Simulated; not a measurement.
An input for a plane-wave PAW code:

```yaml
crystal:
  lattice:
    - [0.0, 2.5243572453, 2.5243572453]
    - [2.5243572453, 0.0, 2.5243572453]
    - [2.5243572453, 2.5243572453, 0.0]
  atoms:
    - { symbol: Sm, position: [0.5, 0.5, 0.5], spin: 6.0 }
    - { symbol: O, position: [0.0, 0.0, 0.0] }
basis:
  ecutwfc: 420
  ecutrho_ratio: 4
kpoints:
  mp_grid: { grid: [6, 6, 6] }
hamiltonian:
  xc: pbe
scf:
  occupations: { method: gaussian, width: 0.05 }
output:
  forces: true
  stress: true
  eigenvalues: true
  populations: true
magnetization:
  spin_polarized: true
```

The start was a prototype's sites filled with these elements; the Crystallography Open Database holds the compound in this structure.

Task: What will the run give?

Result: Pressure -0.5 GPa, gap on the mesh zero (metallic), site spin moments Sm 5.51; O -0.08 μB (PBE, scalar-relativistic).

The output:

```
Sm: projections on atomic orbitals take those of the free atom [Kr 4d10] 4f6 5s2 5p6 5d0 6s2, of charge +0.00 (hamiltonian.pseudopotentials.projection_atoms); the dataset's partial waves leave at most 1.0e-3 of an orbital's norm unspanned inside its sphere
band count auto-derived: 19 (N_el = 22.0; filled up to band 11; 18 by the electrons, moments and atoms)
Pseudopotentials: kind: paw
Pseudopotential: Sm, paw, valence charge 16, recommended cutoff 420 eV (normal), Sm.paw
Pseudopotential: O, paw, valence charge 6, recommended cutoff 420 eV (normal), O.paw
Crystal: 2 atoms, lattice volume = 32.172 Å³
Basis set: ecut = 420 eV, 609 PW (Γ), exchange–correlation on 48×48×48 points (8 copies of the dense FFT grid, shifted against one another)
Bands: 19, of which v1, the nominal top of the filled ones, is band 11 counted from 1 (10 counted from 0)
Symmetry: 48 space group operations
Space group: Fm-3m (ITA 225), of the structure as read, at distance tolerance 3.2e-5 Å
Magnetic group: BNS 225.116 (UNI 1618), of the structure as read, at distance tolerance 3.2e-5 Å
k-points: 16 of 216
Initial density: superposition of atomic densities (chi_scale 0.1, normalization cell, long waves kept (reshape's long-wave potential 0.00 eV rms))
Initial wavefunctions: pseudopotential atomic-orbital guess
Functional: x = pbe(κ = 0.804, μ = 0.21951), c = pbe(β = 0.06672)
```

```
SCF iter   1: F=—  HF=-8819.780208 eV  |F-HF|=—  |Δ(HF+E_count)|=         —  Δρ=8.79e-2 (↑8.79e-2 ↓5.81e-2)  dr2=6.56e0  dr2_m=2.09e-1  M=5.666 μB ∫|m|=5.813 μB  β_m=0.30  ethr=3.10e-3  ⟨swp⟩=5.4  Hψ=2655  notcnv=0
SCF iter   2: F=—  HF=-8816.502519 eV  |F-HF|=—  |Δ(HF+E_count)|=    3.28e0  Δρ=3.89e-2 (↑3.89e-2 ↓1.66e-2)  dr2=1.09e0  dr2_m=7.69e-2  M=5.694 μB ∫|m|=5.822 μB  β_m=0.38  ethr=3.10e-3  ⟨swp⟩=3.2  Hψ=1446  notcnv=0  defer=62
SCF iter   3: F=—  HF=-8815.638372 eV  |F-HF|=—  |Δ(HF+E_count)|=   8.64e-1  Δρ=1.84e-2 (↑1.84e-2 ↓9.23e-3)  dr2=2.93e-1  dr2_m=1.86e-2  M=5.694 μB ∫|m|=5.842 μB  β_m=0.69  ethr=3.10e-3  ⟨swp⟩=3.3  Hψ=1278  notcnv=0  defer=58
SCF iter   4: F=—  HF=-8815.104849 eV  |F-HF|=—  |Δ(HF+E_count)|=         —  Δρ=8.39e-3 (↑8.39e-3 ↓5.62e-3)  dr2=4.62e-2  dr2_m=5.08e-3  M=5.887 μB ∫|m|=6.064 μB  β_m=0.69  ethr=1.33e-3  ⟨swp⟩=3.0  Hψ=1358  notcnv=0  defer=55
Mixer restart at iter 4: flushing history
SCF iter   5: F=—  HF=-8815.057927 eV  |F-HF|=—  |Δ(HF+E_count)|=   4.69e-2  Δρ=3.30e-3 (↑3.30e-3 ↓2.93e-3)  dr2=8.09e-3  dr2_m=8.05e-4  M=5.917 μB ∫|m|=6.110 μB  β_m=0.71  ethr=2.10e-4  ⟨swp⟩=3.3  Hψ=1323  notcnv=0  defer=50
SCF iter   6: F=—  HF=-8815.068151 eV  |F-HF|=—  |Δ(HF+E_count)|=         —  Δρ=9.38e-3 (↑9.38e-3 ↓1.61e-3)  dr2=7.66e-3  dr2_m=6.38e-3  M=5.917 μB ∫|m|=6.116 μB  β_m=0.71  ethr=3.68e-5  ⟨swp⟩=2.1  Hψ=956  notcnv=0  defer=50
Mixer restart at iter 6: flushing history
SCF iter   7: F=—  HF=-8815.090750 eV  |F-HF|=—  |Δ(HF+E_count)|=         —  Δρ=4.34e-3 (↑4.34e-3 ↓9.76e-4)  dr2=6.61e-3  dr2_m=1.17e-3  M=5.921 μB ∫|m|=6.131 μB  β_m=0.71  ethr=3.48e-5  ⟨swp⟩=2.9  Hψ=1124  notcnv=0  defer=50
Mixer restart at iter 7: flushing history
...
SCF iter  13: F=—  HF=-8815.095364 eV  |F-HF|=—  |Δ(HF+E_count)|=   8.87e-5  Δρ=7.37e-5 (↑7.37e-5 ↓5.16e-5)  dr2=2.14e-6  dr2_m=1.70e-7  M=5.917 μB ∫|m|=6.124 μB  β_m=0.93  ethr=1.84e-8  ⟨swp⟩=2.4  Hψ=1034  notcnv=0  defer=49
SCF iter  14: F=—  HF=-8815.095365 eV  |F-HF|=—  |Δ(HF+E_count)|=   1.07e-6  Δρ=2.90e-5 (↑2.90e-5 ↓9.99e-6)  dr2=4.06e-7  dr2_m=5.23e-8  M=5.917 μB ∫|m|=6.124 μB  β_m=0.97  ethr=9.75e-9  ⟨swp⟩=2.0  Hψ=791  notcnv=0  defer=49
SCF iter  15: F=—  HF=-8815.095365 eV  |F-HF|=—  |Δ(HF+E_count)|=   2.56e-7  Δρ=9.32e-6 (↑9.32e-6 ↓1.29e-6)  dr2=2.45e-8  dr2_m=6.44e-9  M=5.917 μB ∫|m|=6.124 μB  β_m=0.98  ethr=1.85e-9  ⟨swp⟩=2.0  Hψ=953  notcnv=0  defer=49
SCF iter  16: F=-8815.095365 eV  HF=-8815.095365 eV  |F-HF|=1.06e-8  |Δ(HF+E_count)|=   2.96e-8  Δρ=5.98e-6 (↑5.98e-6 ↓7.78e-7)  dr2=1.20e-8  dr2_m=2.37e-9  M=5.917 μB ∫|m|=6.124 μB  ethr=1.11e-10  ⟨swp⟩=5.6  Hψ=2651  notcnv=0
```

```
SCF 1 converged in 16 iterations: F = -8815.095365 eV  dr2 = 1.20e-8
SCF converged after 16 iterations
Magnetization: 5.9167 μB (13.9584 up, 8.0416 down)
Absolute magnetization: 6.1244 μB (∫|ρ↑−ρ↓|, with the PAW one-centre terms)
Per-site moments (μB) at R_I (Å): [(5.50507, 1.04130), (-0.08496, 1.04130)]
Free energy (F): -8815.095365 eV
E sigma→0 (E₀):  -8815.087376 eV
Entropy (-TS):   -0.015979 eV (-7.989 meV/atom)
Fermi energy:    15.066709 eV
--- Forces (eV/Å), atoms counted from 1 ---
  atom   1  Sm     0.00000000     0.00000000     0.00000000
  atom   2  O      0.00000000     0.00000000     0.00000000
--- Stress (GPa, compression-positive) ---
       -0.542673       0.000000       0.000000
        0.000000      -0.542673       0.000000
        0.000000       0.000000      -0.542673
  P = ⅓ Tr σ = -0.5427 GPa (-5.427 kbar)
--- Band table (eV; the first three rows and the last of 32) ---
  k-point 0 ↑: bands = ["-25.0928", "-4.1886", "-4.1886", "-4.1886", "-3.9294", "10.9436", "10.9436", "10.9436", "14.5908", "14.7880", "14.7880", "14.7880", "15.0310", "15.3622", "15.3622", "15.3622", "16.5037", "16.5037", "16.5037"]
  k-point 1 ↑: bands = ["-25.0570", "-5.2754", "-4.2164", "-4.2164", "-2.9439", "10.2013", "10.6148", "10.6148", "14.5163", "14.6698", "14.6698", "14.7905", "15.1227", "15.1823", "15.1823", "16.3548", "16.7161", "17.1946", "17.1946"]
  k-point 2 ↑: bands = ["-24.9843", "-6.2121", "-4.2711", "-4.2711", "-2.2131", "9.1322", "10.0413", "10.0413", "14.5392", "14.5392", "14.5702", "14.7958", "15.0077", "15.0077", "15.0390", "17.0348", "18.6335", "18.6335", "18.8186"]
  k-point 15 ↓: bands = ["-22.2907", "-4.6252", "-3.3269", "-2.9086", "-1.8612", "10.1884", "11.0518", "11.1265", "15.8237", "18.0488", "18.5242", "18.5934", "18.6532", "18.6871", "18.8705", "19.0988", "20.1344", "20.3236", "23.0975"]
--- Löwdin populations: 2 sites ---
  site symbol       q [e]    m [muB]
     0     Sm     15.5079     6.0292
     1      O      6.4636    -0.1205
```

It took roughly 9 core-seconds on a shared host.

No spin–orbit coupling, a notable omission for heavy elements. Site moments are of spin, integrated over atomic spheres. For an f⁶ shell, the formal count of Sm here, Hund's rules give L = S = 3 and J = 0, a non-magnetic ion. Spin-polarised DFT, with or without U, favours a large spin moment instead, a known failure, so moments and magnetic energies here aren't predictions. No antiparallel order was tried. The k-mesh is coarse, so small energy differences aren't converged.

A lower state of the open shells can't be excluded, and forces and pressures are less sure for it.
